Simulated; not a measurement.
Forms of Mg₇Se: one energy to predict

Method: DFT PBE, scalar-relativistic, plane waves, PAW. All cells share a 420 eV cutoff and Γ-centred k meshes spaced about 0.3 Å⁻¹ or finer (0.25 for metals, 2π included). No spin polarisation.

These are static total energies at zero pressure. Rows are sorted by volume; energies count from the lowest form computed. Coordination counts Mg atoms around Se (those within 1.25 times the shortest such distance or 1.15 times the sum of covalent radii; a plus sign parts nearer from farther groups; the shortest distance is added where it is long for a bond). The table shows 5 of 6 forms computed.

```csv
row,form,source,atoms,coordination,V (Å³/atom),gap on mesh (eV),ΔE (meV/atom)
1,Fm-3m,invented,8,Se 12 from 3.2 Å,22.3,0,0
2,P-6m2,invented,8,Se 12 from 3.1 Å,22.4,0,?
3,Im-3m,invented,8,Se 8+6 from 3.1 Å,22.6,0,88
4,P4mm,invented,8,Se 4+4,23.6,0,27
5,P-3m1,invented,8,Se 6,24.2,0,14
```

The cell of row 2:

Space group P-6m2 (No. 187). a = 6.246 Å, b = 6.246 Å, c = 5.301 Å, α = 90.00°, β = 90.00°, γ = 120.00°
```json
{"atom": "Mg", "site": "3j", "symmetry": "mm2", "x": "0.5014", "y": "0.0028", "z": "0.0000"}
{"atom": "Mg", "site": "3k", "symmetry": "mm2", "x": "0.6663", "y": "0.8331", "z": "0.5000"}
{"atom": "Mg", "site": "1f", "symmetry": "-6m2", "x": "0.6667", "y": "0.3333", "z": "0.5000"}
{"atom": "Se", "site": "1a", "symmetry": "-6m2", "x": "0.0000", "y": "0.0000", "z": "0.0000"}
```

Question: Estimate the missing energy, and say where the row ranks.

Answer: 38 meV/atom, which puts it above row 4 and below row 3. Counting Mg atoms around Se, row 2 has Se 12 from 3.1 Å and the lowest form (row 1) has Se 12 from 3.2 Å.

An observed structure of this formula, if there is one, may be missing.

For metals, differences of a few meV/atom aren't resolved. Cells relaxed within their symmetry can be saddle points. Some structure types and database cells were kept out of the candidates from the start, so a known form may be missing.

Wall times, where recorded: PBE cell relaxation (12 runs, 8 atoms), 8.9 to 95 s each on one thread; PBE phonon run, 59 s on 3 threads. They ran on Intel Xeon 6975P-C (Granite Rapids). Launch command of the longest: `dft run input.yaml --threads 1 --pin off --max-ram 2560MiB --backend cpu --events-out ev --progress --plain --runs-dir out`. Each time covers all that its run computed. The hosts were shared, so the times are rough. The program was a development build.
